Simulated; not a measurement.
**Relaxing an invented Si structure**

All numbers below come from an electronic-structure code, DFT PBE, scalar-relativistic, plane waves, PAW. Cutoff 420 eV, Gaussian smearing, Γ-centred meshes. Cell and atoms relax first on a coarse mesh and then on a converged one. In between, the cell is made exact in the group found at 0.06 Å. The steps can't lower the symmetry of their start. No spin polarisation.

The guess for Si was made by a generator: 4-connected net of one element (P6_3/mmc, No. 194). Its size is a rough estimate.

```cif
data_structure
_symmetry_space_group_name_H-M 'P6_3/mmc'
_symmetry_Int_Tables_number 194
_cell_length_a 3.6232
_cell_length_b 3.6232
_cell_length_c 23.7067
_cell_angle_alpha 90.000
_cell_angle_beta 90.000
_cell_angle_gamma 120.000
_cell_volume 269.52
loop_
_atom_site_label
_atom_site_type_symbol
_atom_site_symmetry_multiplicity
_atom_site_Wyckoff_symbol
_atom_site_fract_x
_atom_site_fract_y
_atom_site_fract_z
_atom_site_occupancy
Si1 Si 4 f 0.33333 0.66667 0.20300 1
Si2 Si 4 f 0.33333 0.66667 0.57800 1
Si3 Si 4 e 0.00000 0.00000 0.95300 1
Si4 Si 4 f 0.33333 0.66667 0.82800 1
```

Energies count from the standard state of Si at the same level.

Question: Describe the relaxed structure.

Answer: The symmetry stays P6_3/mmc (No. 194). The volume per atom grows by 21.4 %, from 16.8 to 20.4 Å³. The shortest distance goes from 2.22 Å (Si–Si) to 2.37 Å (Si–Si). The energy falls by about 0.25 eV/atom (the start's value is from the coarse mesh). Conventional cell: a = 3.864 Å, c = 25.302 Å. Around Si on its first site lie 4 Si at 2.37–2.39 Å; Si on its second site has 4 Si at 2.37 Å; Si on its third site has 4 Si at 2.37 Å; Si on its fourth site has 4 Si at 2.37 Å.

```cif
data_structure
_symmetry_space_group_name_H-M 'P 1'
_symmetry_Int_Tables_number 1
_cell_length_a 3.8635
_cell_length_b 3.8635
_cell_length_c 25.3025
_cell_angle_alpha 90.000
_cell_angle_beta 90.000
_cell_angle_gamma 120.000
_cell_volume 327.09
loop_
_atom_site_label
_atom_site_type_symbol
_atom_site_fract_x
_atom_site_fract_y
_atom_site_fract_z
_atom_site_occupancy
Si1 Si 0.33333 0.66667 0.20285 1
Si2 Si 0.66667 0.33333 0.70285 1
Si3 Si 0.33333 0.66667 0.57802 1
Si4 Si 0.66667 0.33333 0.07802 1
Si5 Si 0.00000 0.00000 0.95321 1
Si6 Si 0.00000 0.00000 0.45321 1
Si7 Si 0.33333 0.66667 0.82848 1
Si8 Si 0.66667 0.33333 0.32848 1
Si9 Si 0.33333 0.66667 0.92198 1
Si10 Si 0.66667 0.33333 0.42198 1
Si11 Si 0.00000 0.00000 0.04679 1
Si12 Si 0.00000 0.00000 0.54679 1
Si13 Si 0.33333 0.66667 0.29715 1
Si14 Si 0.66667 0.33333 0.79715 1
Si15 Si 0.33333 0.66667 0.67152 1
Si16 Si 0.66667 0.33333 0.17152 1
```

Question: How does it come out in energy, and is it a metal?

Answer: The energy over the standard state is +0.001 eV/atom and the gap on the 12×12×1 mesh of the 16-atom cell is 0.64 eV.

It is level with the standard state within the noise.

The last run used Gaussian smearing of 0.02 eV. Kohn–Sham gaps at this level usually fall short of measured ones. A later test with randomly moved atoms came back to the same energy, though modes that don't fit the test's cell weren't probed. In all, the 3 runs took 110 s on 1 thread of Arm Neoverse V2, on a shared host.
